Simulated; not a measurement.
# TlS (Fm-3m): reference runs

Aim: a first look at TlS with PBE, on the cell as given and on a disturbed one.

All numbers are computed with an electronic-structure code; they aren't measurements. Logs are shortened: lines on timing, memory, paths and dates and some standing lists are left out, and cuts for length are marked.

### 1 Starting point

The structure is cubic, space group Fm-3m (No. 225). Conventional cell: a = 6.024 Å, b = 6.024 Å, c = 6.024 Å, α = 90.00°, β = 90.00°, γ = 90.00°. Tl (site symmetry m-3m) has 6 S at 3.01 Å as nearest neighbours. S (site symmetry m-3m) is surrounded by 6 Tl at 3.01 Å.

The cell was built by a generator and needn't be a form met in nature.

### 2 Single point, PBE

input.yaml

```yaml
crystal:
  lattice:
    - [0.0, 3.01186409, 3.01186409]
    - [3.01186409, 0.0, 3.01186409]
    - [3.01186409, 3.01186409, 0.0]
  atoms:
    - { symbol: Tl, position: [0.0, 0.0, 0.0] }
    - { symbol: S, position: [0.5, 0.5, 0.5] }
kpoints:
  mp_grid: { grid: [8, 8, 8] }
scf:
  occupations: { method: fermi_dirac, width: 0.05 }
hamiltonian:
  xc: pbe
  pseudopotentials: { kind: all_electron, lapw: { basis_error: 0.001 } }
output:
  forces: true
  stress: true
  eigenvalues: true
  populations: true
```

Potentials or basis: all-electron LAPW, scalar-relativistic.

Launch:

```
dft run input.yaml --threads 1 --pin off --max-ram 3072MiB --backend cpu --events-out ev --progress --plain --runs-dir out
```

Output:

```text
Warning: RAYON_NUM_THREADS=1 ignored (pool sized by the plan → 1); use --threads N
Tl: projections on atomic orbitals take those of the free atom 1s2 2s2 2p6 3s2 3p6 3d10 4s2 4p6 4d10 4f14 5s2 5p6 5d10 6s2 6p1, of charge +0.00 (hamiltonian.pseudopotentials.projection_atoms)
S: projections on atomic orbitals take those of the free atom 1s2 2s2 2p6 3s2 3p4, of charge +0.00 (hamiltonian.pseudopotentials.projection_atoms)
LAPW: plane waves up to 6.734 Å⁻¹, error target 1.0e-3 eV per atom; small_component_spin mean_spin; S in spheres of 1.331 Å, 14 of its electrons in bands, Dirac shells []; Tl in spheres of 1.681 Å, 35 of its electrons in bands, Dirac shells [] (how accurate: hamiltonian.pseudopotentials.lapw.basis_error, Limitations)
Engine: dft, x86_64-unknown-linux-gnu
Pseudopotentials: kind: all_electron
Pseudopotential: Tl, LAPW, valence charge 35, lapw/all_electron/scalar/gaussian/Tl, Koelling and Harmon's equation, gaussian nucleus
Pseudopotential: S, LAPW, valence charge 14, lapw/all_electron/scalar/gaussian/S, Koelling and Harmon's equation, gaussian nucleus
Functional definition: PBE
  parameter kappa = 0.804
  parameter beta = 0.06672455060314922
  exchange = pbe_x(kappa = kappa, mu = beta*pi^2/3)
  correlation = pbe_c(beta = beta)
Crystal: 2 atoms, lattice volume = 54.643 Å³
Basis set: ecut = 172.76399036056864 eV, 283 PW (Γ), exchange–correlation at level 2
Bands: 30, of which v1, the nominal top of the filled ones, is band 25 counted from 1 (24 counted from 0)
Symmetry: 48 space group operations
Space group: Fm-3m (ITA 225), of the structure as read, at distance tolerance 3.8e-5 Å
k-points: 29 of 512
Non-local potential: Tl, projectors of the file, none
Non-local potential: S, projectors of the file, none
Initial density: superposition of atomic densities (chi_scale 0.1, normalization cell, long waves kept (reshape's long-wave potential 0.00 eV rms))
Initial wavefunctions: plane waves of lowest kinetic energy (no species holds an atomic orbital)
Functional: x = pbe(κ = 0.804, μ = 0.2195149727645171), c = pbe(β = 0.06672455060314922)
iter 1 solved again at ethr=1.72e-3 eV; its pass at ethr=1.00e-1 eV (dr2=8.41e-1 eV) is discarded
SCF iter   1: F=—  HF=-561639.541051 eV  |F-HF|=—  |Δ(HF+E_count)|=         —  Δρ=2.55e-2  dr2=8.41e-1  ethr=1.72e-3  ⟨swp⟩=2.0  Hψ=5415  notcnv=0
preconditioner: auto → LDOS  [insulator: Δε(μ)=0.118 eV  Ē_g=13.709 eV  σ=0.050 eV  W_gap=0.53  n_scr=14 (ndim 8)  ℏωp=21.9 eV  f_vac=0.113  D(μ)=1.24/eV (n_scr^D=8)  ε∞_Penn≈3.6  β→1.0]
SCF iter   2: F=—  HF=-561639.240009 eV  |F-HF|=—  |Δ(HF+E_count)|=   3.01e-1  Δρ=8.33e-3  dr2=8.57e-2  ethr=1.72e-3  ⟨swp⟩=2.8  Hψ=2695  notcnv=0
iter 3 solved again at ethr=1.05e-6 eV; its pass at ethr=1.75e-4 eV (dr2=5.12e-4 eV) is discarded
SCF iter   3: F=—  HF=-561639.217126 eV  |F-HF|=—  |Δ(HF+E_count)|=   2.29e-2  Δρ=8.07e-4  dr2=5.13e-4  ethr=1.05e-6  ⟨swp⟩=2.0  Hψ=4492  notcnv=0
SCF iter   4: F=—  HF=-561639.212698 eV  |F-HF|=—  |Δ(HF+E_count)|=         —  Δρ=5.39e-4  dr2=2.36e-4  ethr=1.05e-6  ⟨swp⟩=3.0  Hψ=2686  notcnv=0
the basis was enlarged: its passes take 83.5 KiB over the memory plan, 1 of 1 planned eigensolver slots
SCF iter   5: F=—  HF=-561639.212065 eV  |F-HF|=—  |Δ(HF+E_count)|=   6.33e-4  Δρ=1.95e-4  dr2=3.15e-5  ethr=4.81e-7  ⟨swp⟩=2.0  Hψ=2576  notcnv=0
SCF iter   6: F=—  HF=-561639.212038 eV  |F-HF|=—  |Δ(HF+E_count)|=   2.65e-5  Δρ=5.05e-5  dr2=2.14e-6  ethr=6.43e-8  ⟨swp⟩=2.7  Hψ=2601  notcnv=0
SCF iter   7: F=-561639.212039 eV  HF=-561639.212038 eV  |F-HF|=2.60e-8  |Δ(HF+E_count)|=   4.22e-7  Δρ=7.00e-6  dr2=3.38e-8  ethr=4.37e-9  ⟨swp⟩=3.0  Hψ=2662  notcnv=0
SCF 1 converged in 7 iterations: F = -561639.212039 eV  dr2 = 3.38e-8
SCF converged after 7 iterations
Free energy (F): -561639.212039 eV
Harris-Foulkes:  -561639.212038 eV  (|F-HF|=2.60e-8)
Internal energy: -561639.197608 eV  (E = F + TS)
E sigma→0 (E₀):  -561639.204823 eV
Entropy (-TS):   -0.014431 eV (-7.215 meV/atom)
Fermi energy:    9.601356 eV
--- Per-component energies (eV) ---
  E_band       = -3197.744653
  E_kinetic    = 643449.522384
  E_xc         = -11053.600868
  E_electrostatic = -1194035.119123  (all electrons and nuclei)
  E_smearing   = -0.014431  (= −TS)
  E_closure    = 0.000000  (closes the sum)
  E_atoms      = -561632.584300  (free atoms, spherical and without spin; not in F)
  Σ components = -561639.212039   (vs F -561639.212039, Δ=0.00e0)
  Basis errors (estimates in eV, not in F): energy 3.6e-4 per atom: plane waves 3.2e-4 (1.7e-4 summed), levels above the bands 6.6e-72, relativity 3.9e-8, radial functions 3.9e-5, core shells 1.0e-8; eigenvalues (radial functions only) 3.4e-4; not estimated: angular momenta, meshes, grids; target (lapw.basis_error) 1.0e-3; muffin-tin radii S 1.331 Å, Tl 1.681 Å
--- Forces (eV/Å), atoms counted from 1 ---
  atom   1  Tl    -0.00000000    -0.00000000     0.00000000
  atom   2  S      0.00000000    -0.00000000     0.00000000
  max |Σ_I F_I| component: 1.12e-30 eV/Å
--- Stress (GPa, compression-positive) ---
       -3.053440       0.000000      -0.000000
        0.000000      -3.053440       0.000000
       -0.000000       0.000000      -3.053440
  P = ⅓ Tr σ = -3.0534 GPa (-30.534 kbar)
--- Band table (eV; the first three rows and the last of 29) ---
  k-point 0: bands = ["-195.5931", "-140.3770", "-140.3770", "-140.3770", "-116.3060", "-99.6118", "-99.6087", "-99.6087", "-99.6087", "-99.6062", "-99.6062", "-99.6062", "-61.5491", "-61.5491", "-61.5491", "-2.9639", "-1.0923", "-1.0923", "-1.0923", "-1.0816", "-1.0816", "5.8882", "8.1281", "8.1281", "8.1281", "16.9602", "16.9602", "16.9602", "17.5887", "17.5887"]
  k-point 1: bands = ["-195.5931", "-140.3770", "-140.3770", "-140.3770", "-116.3060", "-99.6118", "-99.6087", "-99.6087", "-99.6087", "-99.6062", "-99.6062", "-99.6062", "-61.5491", "-61.5491", "-61.5491", "-2.8698", "-1.0966", "-1.0966", "-1.0931", "-1.0777", "-1.0777", "5.3319", "8.1788", "8.1788", "8.6727", "15.4228", "16.0172", "16.0172", "17.7474", "17.9920"]
  k-point 2: bands = ["-195.5931", "-140.3770", "-140.3770", "-140.3770", "-116.3060", "-99.6118", "-99.6087", "-99.6087", "-99.6087", "-99.6062", "-99.6062", "-99.6062", "-61.5492", "-61.5491", "-61.5491", "-2.6218", "-1.1259", "-1.1259", "-1.0967", "-1.0489", "-1.0489", "4.3872", "8.3122", "8.3122", "9.5972", "13.6699", "14.7713", "14.7713", "17.8615", "18.7388"]
  k-point 28: bands = ["-195.5931", "-140.3770", "-140.3770", "-140.3770", "-116.3060", "-99.6118", "-99.6087", "-99.6087", "-99.6087", "-99.6062", "-99.6062", "-99.6062", "-61.5492", "-61.5492", "-61.5492", "-2.5622", "-1.1011", "-1.0690", "-1.0690", "-0.9801", "-0.3953", "4.4954", "6.3528", "6.3528", "9.5982", "13.7255", "15.3190", "15.3190", "19.2651", "19.2651"]
--- Löwdin populations: 2 sites ---
  site symbol       q [e]
     0     Tl     80.7740
     1      S     16.1983
  spilling = 0.000286 (of n_electrons = 97.000000)
```

It took 4 s on 1 thread of Intel Xeon 6975P-C (Granite Rapids), shared host; peak memory 0.32 GiB.

What came out:

| Property | Result |
| --- | --- |
| Free energy | -561639.2120 eV |
| Pressure | -3.1 GPa |
| Band gap on the k mesh | none (metal or under the smearing width) |
| Loewdin charges | Tl +0.23; S -0.20 e |

Levels at points of the mesh, in eV from the Fermi level:
```tsv
k point	band 21	band 22	band 23	band 24	band 25	band 26	band 27	band 28	band 29	band 30
(0.00, 0.00, 0.00)	-10.68	-3.71	-1.47	-1.47	-1.47	7.36	7.36	7.36	7.99	7.99
(0.00, 0.00, -0.50)	-10.61	-6.28	-1.06	-1.06	1.45	1.95	3.95	3.95	9.81	10.92
(0.00, -0.50, -0.50)	-9.86	-4.16	-3.94	-2.46	-2.46	5.31	6.51	7.28	7.28	12.11
```

Spin-orbit coupling is left out, which matters for the levels of Tl.

### 3 Single point, PBE (atoms moved at random, drawn with an rms of 0.05 Å)

Edit input.yaml of step 2 so:

```diff
@@ -6,4 +6,4 @@
   atoms:
-    - { symbol: Tl, position: [0.0, 0.0, 0.0] }
-    - { symbol: S, position: [0.5, 0.5, 0.5] }
+    - { symbol: Tl, position: [0.002212, 0.001187, -0.004707] }
+    - { symbol: S, position: [0.496345, 0.501351, 0.508745] }
 kpoints:
```

Potentials or basis: all-electron LAPW, scalar-relativistic.

Launch:

```
dft run input.yaml --threads 1 --pin off --max-ram 3072MiB --backend cpu --events-out ev --progress --plain --runs-dir out
```

It took 46 s on 1 thread of Intel Xeon 6975P-C (Granite Rapids), shared host; peak memory 0.66 GiB.

Results (log left out):

* Free energy: -561639.2114 eV
* Pressure: -3.0 GPa
* Largest force: 0.025 eV/Å
* Band gap on the k mesh: none (metal or under the smearing width)
* Loewdin charges: Tl +0.23; S -0.20 e

Forces in eV/Å, atoms in the order of the input:
```
Tl   0.021  0.011 -0.009
S   -0.021 -0.011  0.009
```

Levels at points of the mesh, in eV from the Fermi level:
```tsv
k point	band 21	band 22	band 23	band 24	band 25	band 26	band 27	band 28
(0.00, 0.00, 0.00)	-10.68	-3.71	-1.48	-1.47	-1.47	7.31	7.33	7.35
(0.00, 0.00, -0.50)	-10.61	-6.28	-1.07	-1.07	1.43	1.96	3.95	3.96
(0.00, -0.50, 0.00)	-10.61	-6.28	-1.07	-1.07	1.45	1.95	3.96	3.96
(0.00, -0.50, -0.50)	-9.86	-4.23	-3.88	-2.46	-2.46	5.31	6.51	7.28
(-0.50, 0.00, 0.00)	-10.61	-6.28	-1.07	-1.07	1.45	1.95	3.96	3.96
(-0.50, 0.00, -0.50)	-9.86	-4.19	-3.92	-2.46	-2.45	5.30	6.51	7.28
(-0.50, -0.50, 0.00)	-9.86	-4.18	-3.93	-2.46	-2.45	5.30	6.51	7.28
(-0.50, -0.50, -0.50)	-10.61	-6.28	-1.07	-1.07	1.44	1.95	3.96	3.96
```

The run has no spin-orbit coupling, so splittings on Tl are missing.
